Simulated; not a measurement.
This input for GdIn3 in the AuCu3-type structure was spoiled on purpose:

```yaml
crystal:
  lattice:
    - [4.6740255348, 0.0, 0.0]
    - [0.0, 4.6740255349, 4.6740255348]
    - [0.0, 1.0e-10, 9.3480510697]
  atoms:
    - { symbol: Gd, position: [0.0, 0.0, 0.0], spin: 7.0 }
    - { symbol: In, position: [0.0, 0.5, 0.0] }
    - { symbol: In, position: [0.5, 0.5, 0.75] }
    - { symbol: In, position: [0.5, 0.0, 0.25] }
    - { symbol: Gd, position: [0.0, 0.0, 0.5], spin: -7.0 }
    - { symbol: In, position: [0.0, 0.5, 0.5] }
    - { symbol: In, position: [0.5, 0.5, 0.25] }
    - { symbol: In, position: [0.5, 0.0, 0.75] }
basis:
  ecutwfc: 420
  ecutrho_ratio: 4
kpoints:
  mp_grid: { grid: [1, 1, 1] }
hamiltonian:
  xc: pbe
scf:
  occupations: { method: gaussian, width: 0.05 }
  max_iter: 100
output:
  forces: true
  stress: true
magnetization:
  spin_polarized: true
```

Launched as:
```sh
dft run input.yaml --threads 2 --pin off --max-ram 2662MiB --backend cpu --events-out ev --progress --plain --runs-dir out
```

What the program printed:

SCF trace (energy estimate counted from the last row):
```
iteration   ΔE (eV)  density residual (eV)  M (μB)
        1    -2.030                 8.50e0   0.000
        2    -0.373                 3.35e0   0.000
        3     0.215                2.83e-1   0.000
        4     0.172                1.46e-1   0.000
        5  -2.4e-03                1.93e-2   0.000
        6   6.6e-04                4.78e-4   0.000
        7   8.0e-05                2.96e-5   0.000
        8   1.0e-05                1.22e-6   0.000
        9   2.0e-06                2.17e-7   0.000
       10     0.000                2.08e-8   0.000
```

```
SCF 1 converged in 10 iterations: F = -52252.167287 eV  dr2 = 2.08e-8
SCF converged after 10 iterations
Magnetization: 0.0000 μB (57.0000 up, 57.0000 down)
Absolute magnetization: 15.1770 μB (∫|ρ↑−ρ↓|, with the PAW one-centre terms)
Per-site moments (μB) at R_I (Å): [(7.22032, 1.36333), (0.00000, 1.36333), (0.00000, 1.36333), (0.00000, 1.36333), (-7.22032, 1.36333), (0.00000, 1.36333), (0.00000, 1.36333), (0.00000, 1.36333)]
Free energy (F): -52252.167287 eV
E sigma→0 (E₀):  -52252.167287 eV
Fermi energy:    12.048665 eV
--- Forces (eV/Å), atoms counted from 1 ---
  atom   1  Gd     0.00000000     0.00000000     0.00000000
  atom   2  In     0.00000000     0.00000000     0.00000000
  atom   3  In     0.00000000     0.00000000     0.00000000
  atom   4  In     0.00000000     0.00000000     0.00000000
  atom   5  Gd     0.00000000     0.00000000     0.00000000
  atom   6  In     0.00000000     0.00000000     0.00000000
  atom   7  In     0.00000000     0.00000000     0.00000000
  atom   8  In     0.00000000     0.00000000     0.00000000
--- Stress (GPa, compression-positive) ---
        0.260976       0.000000       0.000000
        0.000000       1.914071       0.000000
        0.000000       0.000000       1.914071
  P = ⅓ Tr σ = 1.3630 GPa (13.630 kbar)
```

What is wrong with it?

One k-point for a small cell. Against the sound input: kpoints.mp_grid.grid: [8, 8, 4] → [1, 1, 1] (the cap on iterations is only a precaution).

The run converged all the same, so nothing but a comparison shows the fault. Its energy lies 366 meV/atom from the sound one. Cost: 1.9 s on 2 threads of Arm Neoverse V2, on a shared host, peak memory 0.41 GiB. The run before the change (PBE, 420 eV, 8×8×4 mesh) gave:

| run | P (GPa) | gap on the mesh (eV) | cell moment (μB) | largest force component (eV/Å) |
| --- | --- | --- | --- | --- |
| sound | 0.0 | metal | 0.00 | 0.000 |
| spoiled | 1.4 | 0.52 | 0.00 | 0.000 |

The two runs also differ in their start: the sound one had the moments 7.75, 0.00, 0.00, 0.00, -7.75, 0.00, 0.00, 0.00 μB typed, and went on from the state of an earlier run.

The structure was built from a prototype; whether the compound forms in it isn't claimed.

Of that run: Without a U the 4f levels of Gd lie too near the Fermi level, so their share of the states there, and what hangs on it, is overstated. The run wasn't fully tested for a lower electronic state.
